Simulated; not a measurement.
## A series in volume per atom on LaTiO₃

Results calculated with an electronic-structure code, not measured. Plane-wave density functional theory, PAW datasets, Gaussian smearing 0.05 eV: one cell in which all forces lie under 0.002 eV/angstrom; stress (xx yy zz yz xz xy) and pressure positive in compression; site moments are of spin alone; formation energy from the elements run alike, uncorrected.

Cell of the first row (space group Pm-3m, No. 221):
```
LaTiO3
1.0
      3.8797     0.0000     0.0000
      0.0000     3.8797     0.0000
      0.0000     0.0000     3.8797
La Ti O
1 1 3
Direct
  0.00000 0.00000 0.00000
  0.50000 0.50000 0.50000
  0.00000 0.50000 0.50000
  0.50000 0.50000 0.00000
  0.50000 0.00000 0.50000
```

Settings of every row: paw set soft_2; functional PBE; spin treatment collinear; moment partition spheres; spin axis none; wave cutoff 420 eV; k mesh 8x8x8; SCF start atoms; lower state search light; symmetry use detected.

Atom:
| element | first moment (μB) | hubbard u (eV) |
| --- | --- | --- |
| La | 0 | 0 |
| Ti | 0.05 | 0 |
| O | 0 | 0 |
| O | 0 | 0 |
| O | 0 | 0 |

Limits: starting moments were lost.

| row | volume per atom (Å³) | formation energy (eV per atom) | pressure (GPa) | energy above relaxed cell (meV per atom) |
| --- | --- | --- | --- | --- |
| 1 | 11.68 | -3.1446 | 11.66 | 23.58 |
| 2 | 11.865 | -3.1561 | 8.13 | 12.08 |
| 3 | 12.112 | -3.1653 | 3.84 | 2.92 |
| 4 | 12.359 | -3.1682 | 0.00 | 0 |
| 5 | 12.406 | -3.168 | -0.69 | 0.16 |
| 6 | 12.607 | -3.1655 | -3.45 | 2.74 |
| 7 | 12.854 | -3.1577 | -6.54 | 10.49 |
| 8 | 13.224 | -3.1377 | -10.60 | 30.46 |
| 9 | 13.595 | ? | ? | ? |

Question: what formation energy and pressure should row 9 give?

Worked fit of formation energy. Take u = (V_r/V)^(2/3) − 1 with V_r = 12.383 Å³ an atom, which is twice the finite (Eulerian) strain; such expansions in the strain, on which the Birch-Murnaghan equation of state is built, carry the rest volume and the bulk modulus. The shown rows have u = 0.03973, 0.0289, 0.01486, 0.00129, -0.00124, -0.01188, -0.02458, -0.04286. Least squares give formation energy = −3.16816 − 0.0357 × u + 15.771 × u² eV per atom; a straight line predicts inner rows, each left out in turn, worse (root mean square 0.0088 against 8.8e-05 eV per atom). The rows lie off it by 0.0001, -0.0001, -0.0001, 0.0000, 0.0001, 0.0000, 0.0001, 0.0000. The withheld row has u = -0.06035, so the fit gives −3.16816 − 0.0357 × (-0.06035) + 15.771 × (-0.06035)² = -3.1086 eV per atom.

The calculation gave -3.1091 eV per atom. The fit lies 0.0005 eV per atom (0.85 % of the column's range) above it; its largest miss of a shown row is 0.0001 eV per atom. This row lies beyond the range of the fit.

Worked fit of pressure. Take u = (V_r/V)^(2/3) − 1 with V_r = 12.383 Å³ an atom, which is twice the finite (Eulerian) strain; such expansions in the strain, on which the Birch-Murnaghan equation of state is built, carry the rest volume and the bulk modulus. The shown rows have u = 0.03973, 0.0289, 0.01486, 0.00129, -0.00124, -0.01188, -0.02458, -0.04286. Least squares give pressure = −0.349 + 270.23 × u + 768.3 × u² + 1003 × u³ GPa; a parabola predicts inner rows, each left out in turn, worse (root mean square 0.018 against 0.0053 GPa). The rows lie off it by 0.00, 0.00, 0.00, 0.00, -0.01, 0.00, 0.00, 0.00. The pressure vanishes at u = 0.0013, or V = 12.36 Å³ an atom, and there the bulk modulus at fixed shape and fractions is B = −V dP/dV = (2/3)(1 + u) dP/du = 182 GPa. The withheld row has u = -0.06035, so the fit gives −0.349 + 270.23 × (-0.06035) + 768.3 × (-0.06035)² + 1003 × (-0.06035)³ = -14.08 GPa.

The calculation gave -14.05 GPa. The fit lies 0.03 GPa (0.12 % of the column's range) below it; its largest miss of a shown row is 0.01 GPa. This row lies beyond the range of the fit.

The other values of row 9: energy above relaxed cell 59.16 meV per atom.

Time and hardware: 9 timed runs behind this (PBE single point; inputs of 5 atoms) took 3.7 to 4.3 s of wall time each (median 4 s), on 4 threads of AMD EPYC 7R43 (Zen 3). Launch command: `dft run input.yaml --threads 4 --pin off --max-ram 8192MiB --backend cpu --events-out ev --progress --plain --runs-dir out`. The hosts were shared with other jobs. The program was a development build.
